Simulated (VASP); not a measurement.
# Which magnetic order does MnS (Rambergite) take?

Wanted: the lowest of several collinear orders of MnS (Rambergite). The start is a cell from a database of measured crystal structures.

Main program and level: VASP 6.6.1; PBE, DFT+U (Mn d 4 eV), spin-polarised, from parallel moments; plane waves and PAW (Mn_pv, S), in the first sound run; inputs show where later runs differ.

The database entry behind the starting cell differs from later determinations by our own check (about 0.3 % short against later determinations), so it need not match the best structure at ambient conditions.

### Step 1. Set-up

Symmetry: P6_3mc, No. 186, hexagonal system. Conventional cell: a = 3.976 Å, b = 3.976 Å, c = 6.432 Å, α = 90.00°, β = 90.00°, γ = 120.00°. Nearest to Mn lie 4 S at 2.41 to 2.48 Å. Nearest to S lie 4 Mn at 2.41 to 2.48 Å. Farther neighbours and most contacts between anions are not listed.

As a file:

```xyz
4
Lattice="3.9760 0.0000 0.0000 -1.9880 3.4433 0.0000 0.0000 0.0000 6.4320" Properties=species:S:1:pos:R:3 pbc="T T T"
Mn    0.0000    2.2955    0.0000
Mn    1.9880    1.1478    3.2160
S     0.0000    2.2955    2.4763
S     1.9880    1.1478    5.6923
```

### Step 2. Magnetic order, 4 atoms, start order ferro

Each run starts from other signs of the moments at the same geometry and cutoff; gentle mixing helps it keep them. Any wave vector in a name is a fraction of the reciprocal vectors of the first cell as typed.

Input file INCAR:

```
SYSTEM = MnS
PREC = Accurate
ENCUT = 350
EDIFF = 1E-06
NELM = 150
ISMEAR = -1
SIGMA = 0.1
LREAL = .FALSE.
ALGO = Normal
GGA = PE
NBANDS = 28
ISPIN = 2
MAGMOM = 4.5 4.5 0 0
LDAU = .TRUE.
LDAUTYPE = 2
LDAUL = 2 -1
LDAUU = 4 0
LDAUJ = 0 0
LDAUPRINT = 1
LASPH = .TRUE.
LMAXMIX = 4
LORBIT = 11
LWAVE = .FALSE.
LCHARG = .TRUE.
KPAR = 4
AMIX = 0.2
BMIX = 1E-04
AMIX_MAG = 0.8
BMIX_MAG = 1E-04
```

Input file POSCAR:

```
MnS
1.0
    3.9760000000      0.0000000000      0.0000000000
   -1.9880000000      3.4433170054      0.0000000000
    0.0000000000      0.0000000000      6.4320000000
Mn S
2 2
Direct
    0.3333333333      0.6666666667      0.0000000000
    0.6666666667      0.3333333333      0.5000000000
    0.3333333333      0.6666666667      0.3850000000
    0.6666666667      0.3333333333      0.8850000000
```

Input file KPOINTS:

```
Automatic mesh
0
Gamma
10 10 6
0 0 0
```

PAW data sets: Mn_pv and S (PBE family, release 64).

The run is started by

```
$ mpirun -np 4 vasp_std
```

Output:

```text
[banner, memory and clock lines left out]
running    4 mpi-ranks, on    1 nodes
 distrk:  each k-point on    1 cores,    4 groups
 distr:  one band on    1 cores,    1 groups

 POSCAR found type information on POSCAR MnS
 POSCAR found :  2 types and       4 ions
 LDA part: xc-table for (Slater+PW92), standard interpolation
 POSCAR, INCAR and KPOINTS ok, starting setup
 FFT: planning ... GRIDC
 FFT: planning ... GRID_SOFT
 FFT: planning ... GRID
 WAVECAR not read
 entering main loop
       N       E                     dE             d eps       ncg     rms          rms(c)
DAV:   1     0.299999294035E+03    0.30000E+03   -0.17699E+04  7192   0.106E+03
DAV:   2    -0.422555614127E+01   -0.30422E+03   -0.28991E+03  6704   0.328E+02
DAV:   3    -0.248634900439E+02   -0.20638E+02   -0.20370E+02  7296   0.923E+01
DAV:   4    -0.253210961257E+02   -0.45761E+00   -0.45648E+00  7196   0.141E+01
DAV:   5    -0.253306889815E+02   -0.95929E-02   -0.95906E-02  7352   0.221E+00    0.150E+01
DAV:   6    -0.260118206151E+02   -0.68113E+00   -0.53688E+00  6960   0.217E+01    0.138E+01
DAV:   7    -0.258779121691E+02    0.13391E+00   -0.25890E+00  7836   0.121E+01    0.120E+01
DAV:   8    -0.258635074514E+02    0.14405E-01   -0.55348E-01  7092   0.450E+00    0.730E+00
DAV:   9    -0.258626515697E+02    0.85588E-03   -0.38917E-02  7740   0.224E+00    0.424E+00
DAV:  10    -0.258661294736E+02   -0.34779E-02   -0.27661E-02  6976   0.141E+00    0.716E-01
DAV:  11    -0.258648682664E+02    0.12612E-02   -0.43020E-03  7612   0.449E-01    0.255E-01
DAV:  12    -0.258647936463E+02    0.74620E-04   -0.15898E-03  7292   0.359E-01    0.242E-01
DAV:  13    -0.258648262508E+02   -0.32604E-04   -0.26714E-04  7120   0.120E-01    0.193E-01
DAV:  14    -0.258648617500E+02   -0.35499E-04   -0.48149E-05  7008   0.715E-02    0.965E-02
DAV:  15    -0.258648649953E+02   -0.32453E-05   -0.36681E-05  7016   0.579E-02    0.137E-02
DAV:  16    -0.258648653845E+02   -0.38914E-06   -0.47024E-06  5932   0.158E-02
   1 F= -.25864865E+02 E0= -.25864842E+02  d E =-.470344E-04  mag=    10.0001
```

Elapsed: 31 s, on 4 MPI ranks of Intel Xeon Platinum 8375C at 2.90GHz (Ice Lake), shared host; peak memory 0.96 GiB; 2 min of CPU time.

Lines that name or quote the potential files are left out of all logs, and their timing lines are given in words.

Parts of OUTCAR (step 2):

```text
ion  position               nearest neighbor table
   1  0.333  0.667  0.000-   4 2.41   4 2.41   4 2.41   3 2.48
   2  0.667  0.333  0.500-   3 2.41   3 2.41   3 2.41   4 2.48
   3  0.333  0.667  0.385-   2 2.41   2 2.41   2 2.41   1 2.48
   4  0.667  0.333  0.885-   1 2.41   1 2.41   1 2.41   2 2.48

  LATTYP: Found a hexagonal cell.
 ALAT       =     3.9760000000
 C/A-ratio  =     1.6177062374

 Subroutine GETGRP returns: Found 12 space group operations
 (whereof  6 operations were pure point group operations)

The static configuration has the point symmetry C_3v.
 The point group associated with its full space group is C_6v.

 Found     56 irreducible k-points:

   k-points           NKPTS =     56   k-points in BZ     NKDIM =     56   number of bands    NBANDS=     28

   dimension x,y,z NGX =    24 NGY =   24 NGZ =   40
   dimension x,y,z NGXF=    48 NGYF=   48 NGZF=   80

   ENCUT  =  350.0 eV  25.72 Ry    5.07 a.u.   6.07  6.07  9.81*2*pi/ulx,y,z

   NELECT =      38.0000    total number of electrons

 k-points in reciprocal lattice and weights: Automatic mesh
   0.00000000  0.00000000  0.00000000       0.002
   0.10000000  0.00000000  0.00000000       0.010
   0.20000000  0.00000000  0.00000000       0.010
   0.30000000  0.00000000  0.00000000       0.010
   0.40000000  0.00000000  0.00000000       0.010
   0.50000000  0.00000000  0.00000000       0.005
   0.10000000  0.10000000  0.00000000       0.010
   0.20000000  0.10000000  0.00000000       0.020
   0.30000000  0.10000000  0.00000000       0.020
[...]
0.40000000  0.20000000  0.50000000       0.010
   0.30000000  0.30000000  0.50000000       0.010

atom =   1  type =  1  l = 2

 onsite density matrix

spin component  1

  0.9372 -0.0000  0.0000  0.0026  0.0000
 -0.0000  0.9347 -0.0000 -0.0000  0.0026
  0.0000 -0.0000  0.9405 -0.0000 -0.0000
  0.0026 -0.0000 -0.0000  0.9347 -0.0000
  0.0000  0.0026 -0.0000 -0.0000  0.9372

spin component  2

  0.0476  0.0000  0.0000  0.0189 -0.0000
  0.0000  0.0280 -0.0000  0.0000  0.0189
  0.0000 -0.0000  0.0578 -0.0000 -0.0000
  0.0189  0.0000 -0.0000  0.0280 -0.0000
 -0.0000  0.0189 -0.0000 -0.0000  0.0476

 occupancies and eigenvectors

  o =  0.0165  v =  0.0000  0.0000  0.0000  0.0000  0.0000 -0.0000  0.8546 -0.0000  0.0000 -0.5193      0.0000  0.0000  0.0000  0.0000  0.0000  0.0000  0.0000  0.0000  0.0000  0.0000
  o =  0.0165  v =  0.0000  0.0000  0.0000  0.0000  0.0000 -0.5193 -0.0000  0.0000  0.8546  0.0000      0.0000  0.0000  0.0000  0.0000  0.0000  0.0000  0.0000  0.0000  0.0000  0.0000
  o =  0.0578  v =  0.0000  0.0000  0.0000  0.0000  0.0000  0.0000 -0.0000 -1.0000  0.0000 -0.0000      0.0000  0.0000  0.0000  0.0000  0.0000  0.0000  0.0000  0.0000  0.0000  0.0000
  o =  0.0591  v =  0.0000  0.0000  0.0000  0.0000  0.0000  0.0000  0.5193 -0.0000  0.0000  0.8546      0.0000  0.0000  0.0000  0.0000  0.0000  0.0000  0.0000  0.0000  0.0000  0.0000
  o =  0.0591  v =  0.0000  0.0000  0.0000  0.0000  0.0000  0.8546 -0.0000  0.0000  0.5193 -0.0000      0.0000  0.0000  0.0000  0.0000  0.0000  0.0000  0.0000  0.0000  0.0000  0.0000
  o =  0.9330  v =  0.0000  0.8462 -0.0000  0.0000 -0.5328  0.0000  0.0000  0.0000  0.0000  0.0000      0.0000  0.0000  0.0000  0.0000  0.0000  0.0000  0.0000  0.0000  0.0000  0.0000
  o =  0.9330  v =  0.5328  0.0000 -0.0000 -0.8462 -0.0000  0.0000  0.0000  0.0000  0.0000  0.0000      0.0000  0.0000  0.0000  0.0000  0.0000  0.0000  0.0000  0.0000  0.0000  0.0000
  o =  0.9388  v =  0.0000 -0.5328 -0.0000  0.0000 -0.8462  0.0000  0.0000  0.0000  0.0000  0.0000      0.0000  0.0000  0.0000  0.0000  0.0000  0.0000  0.0000  0.0000  0.0000  0.0000
  o =  0.9388  v = -0.8462  0.0000 -0.0000 -0.5328 -0.0000  0.0000  0.0000  0.0000  0.0000  0.0000      0.0000  0.0000  0.0000  0.0000  0.0000  0.0000  0.0000  0.0000  0.0000  0.0000
  o =  0.9405  v =  0.0000 -0.0000  1.0000 -0.0000 -0.0000  0.0000  0.0000  0.0000  0.0000  0.0000      0.0000  0.0000  0.0000  0.0000  0.0000  0.0000  0.0000  0.0000  0.0000  0.0000

atom =   2  type =  1  l = 2

 onsite density matrix

spin component  1

  0.9372  0.0000  0.0000 -0.0026  0.0000
  0.0000  0.9347  0.0000 -0.0000 -0.0026
  0.0000  0.0000  0.9405  0.0000 -0.0000
 -0.0026 -0.0000  0.0000  0.9347  0.0000
  0.0000 -0.0026 -0.0000  0.0000  0.9372

spin component  2

  0.0476 -0.0000  0.0000 -0.0189 -0.0000
 -0.0000  0.0280  0.0000  0.0000 -0.0189
  0.0000  0.0000  0.0578 -0.0000 -0.0000
 -0.0189  0.0000 -0.0000  0.0280  0.0000
 -0.0000 -0.0189 -0.0000  0.0000  0.0476

 occupancies and eigenvectors

  o =  0.0165  v =  0.0000  0.0000  0.0000  0.0000  0.0000  0.0000  0.8546  0.0000  0.0000  0.5193      0.0000  0.0000  0.0000  0.0000  0.0000  0.0000  0.0000  0.0000  0.0000  0.0000
  o =  0.0165  v =  0.0000  0.0000  0.0000  0.0000  0.0000 -0.5193  0.0000  0.0000 -0.8546  0.0000      0.0000  0.0000  0.0000  0.0000  0.0000  0.0000  0.0000  0.0000  0.0000  0.0000
  o =  0.0578  v =  0.0000  0.0000  0.0000  0.0000  0.0000  0.0000  0.0000 -1.0000 -0.0000 -0.0000      0.0000  0.0000  0.0000  0.0000  0.0000  0.0000  0.0000  0.0000  0.0000  0.0000
  o =  0.0591  v =  0.0000  0.0000  0.0000  0.0000  0.0000  0.0000 -0.5193 -0.0000 -0.0000  0.8546      0.0000  0.0000  0.0000  0.0000  0.0000  0.0000  0.0000  0.0000  0.0000  0.0000
  o =  0.0591  v =  0.0000  0.0000  0.0000  0.0000  0.0000  0.8546  0.0000  0.0000 -0.5193 -0.0000      0.0000  0.0000  0.0000  0.0000  0.0000  0.0000  0.0000  0.0000  0.0000  0.0000
  o =  0.9330  v =  0.0000 -0.8462 -0.0000 -0.0000 -0.5328  0.0000  0.0000  0.0000  0.0000  0.0000      0.0000  0.0000  0.0000  0.0000  0.0000  0.0000  0.0000  0.0000  0.0000  0.0000
  o =  0.9330  v = -0.5328  0.0000  0.0000 -0.8462  0.0000  0.0000  0.0000  0.0000  0.0000  0.0000      0.0000  0.0000  0.0000  0.0000  0.0000  0.0000  0.0000  0.0000  0.0000  0.0000
  o =  0.9388  v =  0.0000 -0.5328  0.0000  0.0000  0.8462  0.0000  0.0000  0.0000  0.0000  0.0000      0.0000  0.0000  0.0000  0.0000  0.0000  0.0000  0.0000  0.0000  0.0000  0.0000
  o =  0.9388  v = -0.8462 -0.0000 -0.0000  0.5328 -0.0000  0.0000  0.0000  0.0000  0.0000  0.0000      0.0000  0.0000  0.0000  0.0000  0.0000  0.0000  0.0000  0.0000  0.0000  0.0000
  o =  0.9405  v =  0.0000  0.0000  1.0000  0.0000 -0.0000  0.0000  0.0000  0.0000  0.0000  0.0000      0.0000  0.0000  0.0000  0.0000  0.0000  0.0000  0.0000  0.0000  0.0000  0.0000

 average (electrostatic) potential at core
       1 -70.7200       2 -70.7200       3 -86.9316       4 -86.9316

 E-fermi :   4.8821

 spin component 1
 k-point     1 :       0.0000    0.0000    0.0000
  band No.  band energies     occupation
    ...
     20       3.3188      1.00000
     21       3.3188      1.00000
     22       4.0519      0.99975
     23       4.2025      0.99888
     24       4.2025      0.99888
     25       5.6503      0.00046
     26       7.1525      0.00000
     27      10.2697      0.00000
     28      10.2697      0.00000

 k-point     2 :       0.1000    0.0000    0.0000
  band No.  band energies     occupation
    ...
     20       2.8927      1.00000
     21       3.1573      1.00000
     22       3.6993      0.99999
     23       3.9717      0.99989
     24       4.1064      0.99957
     25       6.1683      0.00000
     26       7.5715      0.00000
     27       9.9391      0.00000
     28      10.4705      0.00000

 k-point     3 :       0.2000    0.0000    0.0000
  band No.  band energies     occupation
    ...
     20       2.0015      1.00000
     21       2.7632      1.00000
     22       2.8665      1.00000
     23       3.7263      0.99999
     24       3.8488      0.99997
     25       6.9939      0.00000
     26       8.2054      0.00000
     27       9.5567      0.00000
     28      10.4312      0.00000

 k-point     4 :       0.3000    0.0000    0.0000
  band No.  band energies     occupation
    ...
     20       1.1282      1.00000
     21       2.0293      1.00000
     22       2.3030      1.00000
     23       3.3342      1.00000
     24       3.5254      1.00000
     25       7.6371      0.00000
     26       8.2208      0.00000
     27       9.2877      0.00000
     28      10.2803      0.00000

 k-point     5 :       0.4000    0.0000    0.0000
  band No.  band energies     occupation
    ...
     20       0.7616      1.00000
     21       1.3285      1.00000
     22       1.9290      1.00000
     23       2.9002      1.00000
     24       3.2591      1.00000
     25       7.8455      0.00000
     26       8.1567      0.00000
     27       8.8685      0.00000
     28      10.6261      0.00000

 k-point     6 :       0.5000    0.0000    0.0000
  band No.  band energies     occupation
    ...
     20       0.4774      1.00000
     21       1.1438      1.00000
     22       1.7804      1.00000
     23       2.6816      1.00000
     24       3.1554      1.00000
     25       7.8431      0.00000
     26       8.1657      0.00000
     27       8.6975      0.00000
     28      10.8468      0.00000

  Total        3.1551934      3.1551934      1.7108837     -0.0000000     -0.0000000      0.0000000
  in kB       57.4073039     57.4073039     31.1287479     -0.0000000     -0.0000000      0.0000000
  external PRESSURE =      48.6477853 kB  Pullay stress =       0.0000000 kB

  energy-cutoff  :      350.00
  volume of cell :       88.06
      direct lattice vectors                 reciprocal lattice vectors
     3.976000000  0.000000000  0.000000000     0.251509054  0.145208820  0.000000000
    -1.988000000  3.443317005  0.000000000     0.000000000  0.290417640  0.000000000
     0.000000000  0.000000000  6.432000000     0.000000000  0.000000000  0.155472637

 POSITION                                       TOTAL-FORCE (eV/Angst)
 -----------------------------------------------------------------------------------
     -0.00000      2.29554      0.00000         0.000000      0.000000      0.227233
      1.98800      1.14777      3.21600        -0.000000     -0.000000      0.227233
     -0.00000      2.29554      2.47632         0.000000      0.000000     -0.227233
      1.98800      1.14777      5.69232        -0.000000     -0.000000     -0.227233
 -----------------------------------------------------------------------------------
    total drift:                               -0.000002     -0.000004     -0.000547

  FREE ENERGIE OF THE ION-ELECTRON SYSTEM (eV)
  ---------------------------------------------------
  free  energy   TOTEN  =       -25.8648653845 eV

  energy  without entropy=      -25.8648183501  energy(sigma->0) =      -25.86484187

 total charge
# of ion       s       p       d       tot
------------------------------------------
    1        0.265   6.216   4.875  11.356
    2        0.265   6.216   4.875  11.356
    3        1.313   2.490   0.000   3.802
    4        1.313   2.490   0.000   3.802
--------------------------------------------------
tot          3.154  17.412   9.750  30.316

 magnetization (x)
# of ion       s       p       d       tot
------------------------------------------
    1        0.048   0.061   4.465   4.573
    2        0.048   0.061   4.465   4.573
    3        0.007   0.023   0.000   0.030
    4        0.007   0.023   0.000   0.030
--------------------------------------------------
tot          0.109   0.167   8.930   9.206

[... 6 further parts left out ...]
```

The magnetic state follows from one typed start and may not be the lowest. The gap is read on the k-mesh alone, so it is an upper bound where the band edges lie off the mesh.

This step gave:

```yaml
electronic_cycles: 16
electrons: 38
free_energy_toten: -25.86 eV
fermi_energy: 4.882 eV
moment_of_the_cell_from_the_last_line_of_the_log: 10.00 μB
metallic: no
gap_on_the_k_mesh: 1.448 eV
least_direct_gap_on_the_k_mesh: 1.448 eV
```

Spin moment in the PAW sphere by atom:

| atom | spin moment in the PAW sphere (μB) |
| --- | --- |
| Mn1 | 4.57 |
| Mn2 | 4.57 |
| S3 | 0.03 |
| S4 | 0.03 |

Force by atom:

| atom | x (eV/Å) | y (eV/Å) | z (eV/Å) | size |
| --- | --- | --- | --- | --- |
| Mn1 | 0.000 | 0.000 | 0.227 | 0.227 |
| Mn2 | 0.000 | 0.000 | 0.227 | 0.227 |
| S3 | 0.000 | 0.000 | -0.227 | 0.227 |
| S4 | 0.000 | 0.000 | -0.227 | 0.227 |

Spin density in the ac plane at fractional y = 0.333, with atoms of Mn and S within 0.2 Å of it.

Values in e/Å³, 22 rows by 14 columns, each cell a mean:
```
0.0 0.1 0.1 0.1 0.0 0.0 0.0 0.0 0.0 0.0 0.0 0.0 0.0 0.0
0.0 0.0 0.1 0.1 0.0 0.0 0.0 0.0 0.0 0.0 0.0 0.0 0.0 0.0
0.0 0.0 0.0 0.0 0.0 0.0 0.0 0.0 0.0 0.0 0.0 0.0 0.0 0.0
0.0 0.0 0.0 0.0 0.0 0.0 0.0 0.0 0.0 0.0 0.0 0.0 0.0 0.0
0.0 0.0 0.0 0.0 0.0 0.0 0.0 0.0 0.0 0.0 0.0 0.0 0.0 0.0
0.0 0.0 0.0 0.0 0.0 0.0 0.0 0.0 0.0 0.0 0.0 0.0 0.0 0.0
0.0 0.0 0.0 0.0 0.0 0.0 0.0 0.0 0.0 0.0 0.0 0.0 0.0 0.0
0.0 0.0 0.0 0.0 0.0 0.0 0.0 0.1 0.1 0.2 0.2 0.1 0.1 0.0
0.0 0.0 0.0 0.0 0.0 0.0 0.1 0.3 0.8 1.3 1.0 0.5 0.2 0.1
0.0 0.0 0.0 0.0 0.0 0.1 0.2 0.8 2.4 3.9 3.1 1.3 0.3 0.1
0.0 0.0 0.0 0.0 0.0 0.1 0.2 1.4 4.1 6.5 5.3 2.3 0.4 0.1
0.0 0.0 0.0 0.0 0.0 0.1 0.2 1.1 3.3 5.3 4.3 1.8 0.4 0.1
0.0 0.0 0.0 0.0 0.0 0.0 0.1 0.4 1.1 1.8 1.4 0.6 0.2 0.1
0.0 0.0 0.0 0.0 0.0 0.0 0.1 0.2 0.3 0.4 0.4 0.2 0.1 0.0
0.0 0.0 0.0 0.0 0.0 0.0 0.0 0.1 0.1 0.1 0.1 0.1 0.0 0.0
0.0 0.0 0.0 0.0 0.0 0.0 0.0 0.0 0.0 0.0 0.0 0.0 0.0 0.0
0.0 0.0 0.0 0.0 0.0 0.0 0.0 0.0 0.0 0.0 0.0 0.0 0.0 0.0
0.0 0.0 0.0 0.0 0.0 0.0 0.0 0.0 0.0 0.0 0.0 0.0 0.0 0.0
0.0 0.0 0.0 0.0 0.0 0.0 0.0 0.0 0.0 0.0 0.0 0.0 0.0 0.0
0.0 0.0 0.1 0.0 0.0 0.0 0.0 0.0 0.0 0.0 0.0 0.0 0.0 0.0
0.0 0.1 0.1 0.1 0.1 0.0 0.0 0.0 0.0 0.0 0.0 0.0 0.0 0.0
0.0 0.1 0.1 0.1 0.1 0.0 0.0 0.0 0.0 0.0 0.0 0.0 0.0 0.0
```
Columns run along a (4.0 Å), rows up along c (6.4 Å). Atoms in or near the plane, at fractional coordinates: Mn at (0.67, 0.50), S at (0.67, 0.88).

Valence density in the ac plane at fractional y = 0.333, with atoms of Mn and S within 0.2 Å of it. It is the smooth field of the valence electrons, not physical close to the nuclei.

Ten steps, logarithmic in the rise over the least value, from '0' (0 e/Å³) to '9' (16 e/Å³), each cell a mean:
```
11111234444432
11111234423432
10001234312432
10001234434432
00000123444321
00000012333221
00000011222210
00000011222210
00000013566421
00000125898631
11111126999742
11111126899742
12222124676521
12221112343211
11111111111101
11111000000000
00000000000000
00000000000000
00000000000000
00000000111000
11111112222211
11111123333321
```
Columns run along a (4.0 Å), rows up along c (6.4 Å). Atoms in or near the plane, at fractional coordinates: Mn at (0.67, 0.50), S at (0.67, 0.88).

The largest moment at the end is 4.57 μB, and the moments of the cell sum to 10.00 μB.

[end of part 1 of 4]

[Lines on the potential files, build, host, timing and source positions are cut from VASP's logs without a mark.]

[Logs are printed without paths, hosts, clocks, repeated set-up lines and the standing remarks that a program may print on its own settings, such as how far it seeks lower states.]

[Hosts, paths, dates, database ids (printed as entryN), source tags and the programs' standing remarks are cut or masked in the printed files.]

[Runs that stopped without an error message from VASP are left out.]

[In band tables of VASP the shares of atoms and orbitals are scaled to a sum of 1 inside the atoms' spheres.]
